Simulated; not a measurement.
**AlAs: how the settings move a single-point run**

Aim: see which settings change the result for AlAs, by how much, and at what cost. The cell is built on a prototype (NiAs type) and needn't be the phase found in nature.

Computed with an electronic-structure code (reference: DFT, HSE06, plane waves, PAW, unless a step's input says otherwise).

1 further run of the same task is left out (it didn't finish).

### 1 The system as given

Symmetry: P6_3/mmc, No. 194, hexagonal system. The conventional cell has a = 3.758 Å, b = 3.758 Å, c = 5.907 Å, α = 90.00°, β = 90.00°, γ = 120.00°. Al (site symmetry -3m) is surrounded by 6 As at 2.62 Å and 2 Al at 2.95 Å. As (site symmetry -6m2) has 6 Al at 2.62 Å as nearest neighbours.

Structure file:

```cif
data_structure
_symmetry_space_group_name_H-M 'P6_3/mmc'
_symmetry_Int_Tables_number 194
_cell_length_a 3.7580
_cell_length_b 3.7580
_cell_length_c 5.9069
_cell_angle_alpha 90.000
_cell_angle_beta 90.000
_cell_angle_gamma 120.000
_cell_volume 72.24
loop_
_atom_site_label
_atom_site_type_symbol
_atom_site_symmetry_multiplicity
_atom_site_Wyckoff_symbol
_atom_site_fract_x
_atom_site_fract_y
_atom_site_fract_z
_atom_site_occupancy
Al1 Al 2 a 0.00000 0.00000 0.00000 1
As1 As 2 c 0.33333 0.66667 0.25000 1
```

### 2 Baseline

File input.yaml:

```yaml
crystal:
  lattice:
    - [3.7579708945, 0.0, 0.0]
    - [-1.8789854473, 3.2544982613, 0.0]
    - [0.0, 0.0, 5.9068880427]
  atoms:
    - { symbol: Al, position: [0.0, 0.0, 0.0] }
    - { symbol: Al, position: [0.0, 0.0, 0.5] }
    - { symbol: As, position: [0.3333333333, 0.6666666667, 0.25] }
    - { symbol: As, position: [0.6666666667, 0.3333333333, 0.75] }
kpoints:
  mp_grid: { grid: [6, 6, 2] }
hamiltonian:
  xc: hse06
scf:
  occupations: { method: fermi_dirac, width: 0.02 }
  n_extra_bands: 5
output:
  forces: true
  stress: true
  eigenvalues: true
```

Run with:

```bash
> dft run input.yaml --threads 4 --pin off --max-ram 3686MiB --backend cpu --events-out ev --progress --plain --runs-dir out
```

The program printed, cut to the lines that bear on the results:

```text
Warning: output.stress: scf.convergence.dr2_threshold = 1e-7 eV (the SCF's general default) is looser than the 4e-10 eV advised for a printed stress (1e-10 eV for each atom of the cell: 4). What an SCF threshold leaves in a stress goes as its square root, and in the free energy as the [...]
Warning: output.stress: scf.exx.energy_threshold = 1e-6 eV is looser than the 4e-8 eV advised for a stress under a hybrid functional (1e-8 eV for each atom of the cell: 4). Every SCF of the exchange loop can meet its threshold on dr2 while the loop round them stops early: no threshold on [...]
Warning: RAYON_NUM_THREADS=4 ignored (pool sized by the plan → 4); use --threads N
scf.n_extra_bands = 5 over 18 filled bands (N_el = 36.0): the run solves 23 bands
[...]
Pseudopotentials: kind: paw
Pseudopotential: Al, paw, valence charge 3, recommended cutoff 420 eV (normal), Al.paw
Pseudopotential: As, paw, valence charge 15, recommended cutoff 420 eV (normal), As.paw
Functional definition: HSE06
[...]
Crystal: 4 atoms, lattice volume = 72.243 Å³
Basis set: ecut = 420 eV, 1411 PW (Γ), exchange–correlation on 54×54×80 points (8 copies of the dense FFT grid, shifted against one another)
Bands: 23, of which v1, the nominal top of the filled ones, is band 18 counted from 1 (17 counted from 0)
Symmetry: 24 space group operations
Space group: P63/mmc (ITA 194), of the structure as read, at distance tolerance 4.2e-5 Å
k-points: 14 of 72
[...]
SCF iter   1: F=—  HF=-10788.233039 eV  |F-HF|=—  |Δ(HF+E_count)|=         —  Δρ=3.20e-3  dr2=8.76e-3  ethr=1.77e-3  ⟨swp⟩=7.3  Hψ=1363  notcnv=0
[...]
Frozen-core exchange: fock
[...]
SCF 2 stopped early in 6 iterations: F = -10791.457186 eV  dr2 = 1.39e-5
hybrid outer 1: dexx = +2.338e-2 eV, tail = 1.52e-4 eV
[...]
Frozen-core exchange: fock
[...]
SCF iter   4: F=-10791.457707 eV  HF=-10791.457707 eV  |F-HF|=8.62e-10  |Δ(HF+E_count)|=   2.23e-8  Δρ=1.61e-6  dr2=1.95e-9  ethr=1.33e-10  ⟨swp⟩=4.2  Hψ=737  notcnv=0  defer=3
[...]
hybrid outer 2: dexx = +9.579e-7 eV, tail = 2.67e-8 eV, Δε = 4.08e-3 eV (about 1.16e-4 eV left of the loop's levels)
hybrid SCF converged: 2 outer / 10 inner (+7 warm-up), last move |dexx| = 9.58e-7 eV, tail = 2.67e-8 eV
Stability not checked: this state was not tested for a lower state beside it, because the functional holds exact exchange (a hybrid, or Hartree-Fock), whose exchange loop this test does not read (fock_operator; see scf.lower_state_search)
Free energy (F): -10791.457707 eV
Frozen-core exchange: fock
[...]
E sigma→0 (E₀):  -10791.455441 eV
Entropy (-TS):   -0.004531 eV (-1.133 meV/atom)
Fermi energy:    9.649214 eV
[...]
--- Forces (eV/Å), atoms counted from 1 ---
  atom   1  Al    -0.00000000     0.00000000     0.00000000
  atom   2  Al    -0.00000000    -0.00000000     0.00000000
  atom   3  As     0.00000000    -0.00000000     0.00000000
  atom   4  As    -0.00000000     0.00000000     0.00000000
[...]
--- Stress (GPa, compression-positive) ---
        0.513174       0.000000       0.000000
       -0.000000       0.513174       0.000000
        0.000000       0.000000      -1.438057
  P = ⅓ Tr σ = -0.1372 GPa (-1.372 kbar)
--- Band table (eV; the first three rows and the last of 14) ---
  k-point 0: bands = ["-29.1469", "-29.1459", "-29.1457", "-29.1457", "-29.1427", "-29.1427", "-29.1129", "-29.1129", "-29.1126", "-29.1126", "-5.4155", "-2.6289", "1.4211", "8.7656", "8.7656", "8.9235", "8.9235", "10.4382", "11.3386", "12.2748", "15.3141", "15.3141", "15.4495"]
[...]
```

Run time: 12 s. Hardware: 4 threads of Arm Neoverse V1, shared host; peak memory 1.1 GiB.

### 3 Variant: exchange pbe, correlation pbe, coeff 0.35

input.yaml, as its differences from that of step 2:

```diff
@@ -13,3 +13,3 @@
 hamiltonian:
-  xc: hse06
+  xc: { exchange: pbe, correlation: pbe, exx: { coeff: 0.35 } }
 scf:
```

Run with:

```bash
> dft run input.yaml --threads 4 --pin off --max-ram 3686MiB --backend cpu --events-out ev --progress --plain --runs-dir out
```

The program printed, cut to the lines that bear on the results:

```text
Warning: output.stress: scf.convergence.dr2_threshold = 1e-7 eV (the SCF's general default) is looser than the 4e-10 eV advised for a printed stress (1e-10 eV for each atom of the cell: 4). What an SCF threshold leaves in a stress goes as its square root, and in the free energy as the [...]
Warning: output.stress: scf.exx.energy_threshold = 1e-6 eV is looser than the 4e-8 eV advised for a stress under a hybrid functional (1e-8 eV for each atom of the cell: 4). Every SCF of the exchange loop can meet its threshold on dr2 while the loop round them stops early: no threshold on [...]
Warning: RAYON_NUM_THREADS=4 ignored (pool sized by the plan → 4); use --threads N
scf.n_extra_bands = 5 over 18 filled bands (N_el = 36.0): the run solves 23 bands
[...]
[... 3 set-up lines as earlier in the session ...]
Functional definition: unnamed
[...]
Crystal: 4 atoms, lattice volume = 72.243 Å³
Basis set: ecut = 420 eV, 1411 PW (Γ), exchange–correlation on 54×54×80 points (8 copies of the dense FFT grid, shifted against one another)
[...]
hybrid outer 4: dexx = +2.741e-8 eV, tail = 8.47e-9 eV, Δε = 2.33e-4 eV (about 5.05e-5 eV left of the loop's levels), ΔF = 2.89e-19 eV/Å (tail 1.36e-19)
hybrid SCF converged: 4 outer / 20 inner (+7 warm-up), last move |dexx| = 2.74e-8 eV, tail = 8.47e-9 eV
Stability not checked: this state was not tested for a lower state beside it, because the functional holds exact exchange (a hybrid, or Hartree-Fock), whose exchange loop this test does not read (fock_operator; see scf.lower_state_search)
Free energy (F): -10793.036274 eV
Frozen-core exchange: fock
[...]
E sigma→0 (E₀):  -10793.035262 eV
Entropy (-TS):   -0.002025 eV (-0.506 meV/atom)
Fermi energy:    9.397650 eV
[...]
--- Forces (eV/Å), atoms counted from 1 ---
  atom   1  Al     0.00000000     0.00000000     0.00000000
  atom   2  Al    -0.00000000     0.00000000     0.00000000
  atom   3  As    -0.00000000     0.00000000     0.00000000
  atom   4  As     0.00000000     0.00000000     0.00000000
[...]
--- Stress (GPa, compression-positive) ---
       -1.220578      -0.000000       0.000000
        0.000000      -1.220578       0.000000
        0.000000       0.000000      -0.001203
  P = ⅓ Tr σ = -0.8141 GPa (-8.141 kbar)
--- Band table (eV; the first three rows and the last of 14) ---
[... band rows left out ...]
[...]
```

It took 15 s on 4 threads of Arm Neoverse V1, shared host; peak memory 1.1 GiB.

After a change of functional the difference of the totals has no physical meaning; the pressure goes from -0.1 to -0.8 GPa. At this fixed cell a lower pressure means that this functional prefers a smaller volume than the reference.

### 4 Changed: exchange pbe, correlation pbe, coeff 0.15, omega 0.5

input.yaml, as its differences from that of step 2:

```diff
@@ -13,3 +13,3 @@
 hamiltonian:
-  xc: hse06
+  xc: { exchange: pbe, correlation: pbe, exx: { coeff: 0.15, omega: 0.5 } }
 scf:
```

Run with:

```bash
> dft run input.yaml --threads 4 --pin off --max-ram 3686MiB --backend cpu --events-out ev --progress --plain --runs-dir out
```

The program printed, cut to the lines that bear on the results:

```text
Warning: output.stress: scf.convergence.dr2_threshold = 1e-7 eV (the SCF's general default) is looser than the 4e-10 eV advised for a printed stress (1e-10 eV for each atom of the cell: 4). What an SCF threshold leaves in a stress goes as its square root, and in the free energy as the [...]
Warning: output.stress: scf.exx.energy_threshold = 1e-6 eV is looser than the 4e-8 eV advised for a stress under a hybrid functional (1e-8 eV for each atom of the cell: 4). Every SCF of the exchange loop can meet its threshold on dr2 while the loop round them stops early: no threshold on [...]
Warning: RAYON_NUM_THREADS=4 ignored (pool sized by the plan → 4); use --threads N
scf.n_extra_bands = 5 over 18 filled bands (N_el = 36.0): the run solves 23 bands
[...]
[... 4 set-up lines as earlier in the session ...]
[...]
Crystal: 4 atoms, lattice volume = 72.243 Å³
Basis set: ecut = 420 eV, 1411 PW (Γ), exchange–correlation on 54×54×80 points (8 copies of the dense FFT grid, shifted against one another)
[...]
Frozen-core exchange: fock
[...]
SCF iter   4: F=-10790.002012 eV  HF=-10790.002012 eV  |F-HF|=7.62e-10  |Δ(HF+E_count)|=   2.74e-8  Δρ=1.20e-6  dr2=1.70e-9  ethr=6.34e-11  ⟨swp⟩=4.0  Hψ=714  notcnv=0
[...]
hybrid outer 2: dexx = +1.800e-7 eV, tail = 8.72e-9 eV, Δε = 7.08e-4 eV (about 3.41e-5 eV left of the loop's levels)
hybrid SCF converged: 2 outer / 10 inner (+7 warm-up), last move |dexx| = 1.80e-7 eV, tail = 8.72e-9 eV
Stability not checked: this state was not tested for a lower state beside it, because the functional holds exact exchange (a hybrid, or Hartree-Fock), whose exchange loop this test does not read (fock_operator; see scf.lower_state_search)
Free energy (F): -10790.002012 eV
Frozen-core exchange: fock
[...]
E sigma→0 (E₀):  -10789.999227 eV
Entropy (-TS):   -0.005570 eV (-1.393 meV/atom)
Fermi energy:    9.676758 eV
[...]
--- Forces (eV/Å), atoms counted from 1 ---
  atom   1  Al     0.00000000     0.00000000     0.00000000
  atom   2  Al     0.00000000     0.00000000     0.00000000
  atom   3  As     0.00000000     0.00000000     0.00000000
  atom   4  As    -0.00000000     0.00000000     0.00000000
[...]
--- Stress (GPa, compression-positive) ---
        1.685058      -0.000000       0.000000
        0.000000       1.685058       0.000000
        0.000000       0.000000       1.965920
  P = ⅓ Tr σ = 1.7787 GPa (17.787 kbar)
--- Band table (eV; the first three rows and the last of 14) ---
[... band rows left out ...]
[...]
```

Wall time 12 s (4 threads of Arm Neoverse V1, shared host); peak memory 1.1 GiB.

Total energies don't compare across a change of functional; the pressure goes from -0.1 to 1.8 GPa. At this fixed cell a higher pressure means that this functional prefers a larger volume than the reference.

### 5 Variant: ecutwfc 250

input.yaml, as its differences from that of step 2:

```diff
@@ -21 +21,3 @@
   eigenvalues: true
+basis:
+  ecutwfc: 250
```

Run with:

```bash
> dft run input.yaml --threads 4 --pin off --max-ram 3686MiB --backend cpu --events-out ev --progress --plain --runs-dir out
```

The program printed, cut to the lines that bear on the results:

```text
Warning: basis.ecutwfc = 250 eV is below the records' recommended 420 eV, and the density's cutoff is lower with it unless basis.ecutrho_ratio is high enough to keep the records' density cutoff: compare with a run at a higher cutoff
Warning: output.stress: scf.convergence.dr2_threshold = 1e-7 eV (the SCF's general default) is looser than the 4e-10 eV advised for a printed stress (1e-10 eV for each atom of the cell: 4). What an SCF threshold leaves in a stress goes as its square root, and in the free energy as the [...]
Warning: output.stress: scf.exx.energy_threshold = 1e-6 eV is looser than the 4e-8 eV advised for a stress under a hybrid functional (1e-8 eV for each atom of the cell: 4). Every SCF of the exchange loop can meet its threshold on dr2 while the loop round them stops early: no threshold on [...]
Warning: RAYON_NUM_THREADS=4 ignored (pool sized by the plan → 4); use --threads N
scf.n_extra_bands = 5 over 18 filled bands (N_el = 36.0): the run solves 23 bands
[...]
[... 4 set-up lines as earlier in the session ...]
[...]
Crystal: 4 atoms, lattice volume = 72.243 Å³
[...]
hybrid outer 1: dexx = +2.200e-2 eV, tail = 1.37e-4 eV
[...]
Frozen-core exchange: fock
[...]
SCF iter   5: F=-10789.873304 eV  HF=-10789.873304 eV  |F-HF|=4.55e-9  |Δ(HF+E_count)|=   3.22e-8  Δρ=1.59e-6  dr2=3.79e-9  ethr=3.59e-11  ⟨swp⟩=4.0  Hψ=760  notcnv=0
[...]
hybrid outer 2: dexx = +1.887e-6 eV, tail = 4.99e-8 eV, Δε = 5.62e-3 eV (about 1.81e-4 eV left of the loop's levels)
hybrid SCF converged: 2 outer / 10 inner (+7 warm-up), last move |dexx| = 1.89e-6 eV, tail = 4.99e-8 eV
Stability not checked: this state was not tested for a lower state beside it, because the functional holds exact exchange (a hybrid, or Hartree-Fock), whose exchange loop this test does not read (fock_operator; see scf.lower_state_search)
Free energy (F): -10789.873304 eV
Frozen-core exchange: fock
[...]
E sigma→0 (E₀):  -10789.871040 eV
Entropy (-TS):   -0.004529 eV (-1.132 meV/atom)
Fermi energy:    9.655941 eV
[...]
--- Forces (eV/Å), atoms counted from 1 ---
  atom   1  Al     0.00000000     0.00000000     0.00000000
  atom   2  Al     0.00000000     0.00000000     0.00000000
  atom   3  As     0.00000000    -0.00000000     0.00000000
  atom   4  As    -0.00000000     0.00000000     0.00000000
[...]
--- Stress (GPa, compression-positive) ---
        0.509086      -0.000000       0.000000
       -0.000000       0.509086       0.000000
        0.000000       0.000000      -1.009492
  P = ⅓ Tr σ = 0.0029 GPa (0.029 kbar)
--- Band table (eV; the first three rows and the last of 14) ---
[... band rows left out ...]
[...]
```

Wall time 7.1 s (4 threads of Arm Neoverse V1, shared host); peak memory 0.62 GiB.

Changing the cutoff moves the energy by +396.1 meV/atom. The lower cutoff gives the higher energy: the smaller basis describes the state less well. The log warns that the cutoff is under what these potentials recommend, so the shift is basis error. Cost: 7.1 s against 12 s.

### 6 Variant: occupations.method cold, occupations.width 0.05

input.yaml, as its differences from that of step 2:

```diff
@@ -15,3 +15,3 @@
 scf:
-  occupations: { method: fermi_dirac, width: 0.02 }
+  occupations: { method: cold, width: 0.05 }
   n_extra_bands: 5
```

Run with:

```bash
> dft run input.yaml --threads 4 --pin off --max-ram 3686MiB --backend cpu --events-out ev --progress --plain --runs-dir out
```

The program printed, cut to the lines that bear on the results:

```text
Warning: output.stress: scf.convergence.dr2_threshold = 1e-7 eV (the SCF's general default) is looser than the 4e-10 eV advised for a printed stress (1e-10 eV for each atom of the cell: 4). What an SCF threshold leaves in a stress goes as its square root, and in the free energy as the [...]
Warning: output.stress: scf.exx.energy_threshold = 1e-6 eV is looser than the 4e-8 eV advised for a stress under a hybrid functional (1e-8 eV for each atom of the cell: 4). Every SCF of the exchange loop can meet its threshold on dr2 while the loop round them stops early: no threshold on [...]
Warning: RAYON_NUM_THREADS=4 ignored (pool sized by the plan → 4); use --threads N
scf.n_extra_bands = 5 over 18 filled bands (N_el = 36.0): the run solves 23 bands
[...]
[... 4 set-up lines as earlier in the session ...]
[...]
Crystal: 4 atoms, lattice volume = 72.243 Å³
Basis set: ecut = 420 eV, 1411 PW (Γ), exchange–correlation on 54×54×80 points (8 copies of the dense FFT grid, shifted against one another)
[...]
SCF iter   5: F=-10791.456027 eV  HF=-10791.456027 eV  |F-HF|=1.36e-9  |Δ(HF+E_count)|=   1.07e-8  S|Δr|=    0.00e0  Δρ=1.59e-6  dr2=2.46e-9  ethr=2.60e-11  ⟨swp⟩=4.4  Hψ=976  notcnv=0  defer=2
[...]
hybrid outer 2: dexx = +1.574e-6 eV, tail = 3.01e-8 eV, Δε = 2.85e-3 eV (about 8.64e-5 eV left of the loop's levels)
hybrid SCF converged: 2 outer / 12 inner (+7 warm-up), last move |dexx| = 1.57e-6 eV, tail = 3.01e-8 eV
Stability not checked: this state was not tested for a lower state beside it, because the functional holds exact exchange (a hybrid, or Hartree-Fock), whose exchange loop this test does not read (fock_operator; see scf.lower_state_search)
Free energy (F): -10791.456027 eV
Frozen-core exchange: fock
[...]
E sigma→0 (E₀):  -10791.455078 eV
Entropy (-TS):   -0.002848 eV (-0.712 meV/atom)
Fermi energy:    9.657088 eV
[...]
--- Forces (eV/Å), atoms counted from 1 ---
  atom   1  Al     0.00000000    -0.00000000     0.00000000
  atom   2  Al     0.00000000    -0.00000000     0.00000000
  atom   3  As     0.00000000     0.00000000     0.00000000
  atom   4  As    -0.00000000    -0.00000000     0.00000000
[...]
--- Stress (GPa, compression-positive) ---
        0.511570      -0.000000       0.000000
       -0.000000       0.511570       0.000000
        0.000000       0.000000      -1.439791
  P = ⅓ Tr σ = -0.1389 GPa (-1.389 kbar)
--- Band table (eV; the first three rows and the last of 14) ---
[... band rows left out ...]
[...]
```

It took 12 s on 4 threads of Arm Neoverse V1, shared host; peak memory 1.1 GiB.

Changing the smearing hardly moves the energy: +0.1 meV/atom. Cost: 19 SCF cycles against 17.

### 7 Side by side

```csv
run,ending,energy change,pressure (GPa),gap (eV),force (eV/Å),cycles,time
reference,converged,0,-0.1,0.00,0.00,17,12 s
"1: exchange pbe, correlation pbe, coeff 0.35",converged,not comparable,-0.8,0.00,0.00,27,15 s
"2: exchange pbe, correlation pbe, coeff 0.15, omega 0.5",converged,not comparable,1.8,0.00,0.00,17,12 s
3: ecutwfc 250,converged,+396.1 meV/atom,0.0,0.00,0.00,17,7.1 s
"4: occupations.method cold, occupations.width 0.05",converged,+0.1 meV/atom (σ→0),-0.1,0.00,0.00,19,12 s
```

Residual by cycle in the longest SCF loop of each run; runs are numbered as in the table. The quantity is the density residual dr2, in eV.

```csv
cycle,reference,run 1,run 2,run 3,run 4
1,0.00876,4.9e-5,0.00922,0.00868,0.00905
2,0.00128,2.6e-5,0.00136,0.00629,0.00132
3,3.8e-5,2.4e-5,2.9e-5,7.9e-4,3.7e-5
4,2.5e-6,5.2e-6,3.1e-6,5.5e-5,2.9e-6
5,6.3e-8,1.5e-6,1.4e-7,6.7e-7,9.7e-8
6,3.1e-9,1.5e-6,3.0e-9,9.7e-9,2.6e-9
7,1.5e-10,4.4e-7,4.5e-10,5.1e-10,2.5e-10
8,-,1.3e-7,-,-,-
9,-,4.5e-8,-,-,-
10,-,1.9e-9,-,-,-
```

**Reading.** Run 3 ran under the cutoff that the potentials recommend, as the log warns, so basis error is mixed into its values, and swamps them where the cutoff is far short. Of the variants the dearest is «exchange pbe, correlation pbe, coeff 0.35» (15 s), the cheapest «ecutwfc 250» (7.1 s), on a shared host.
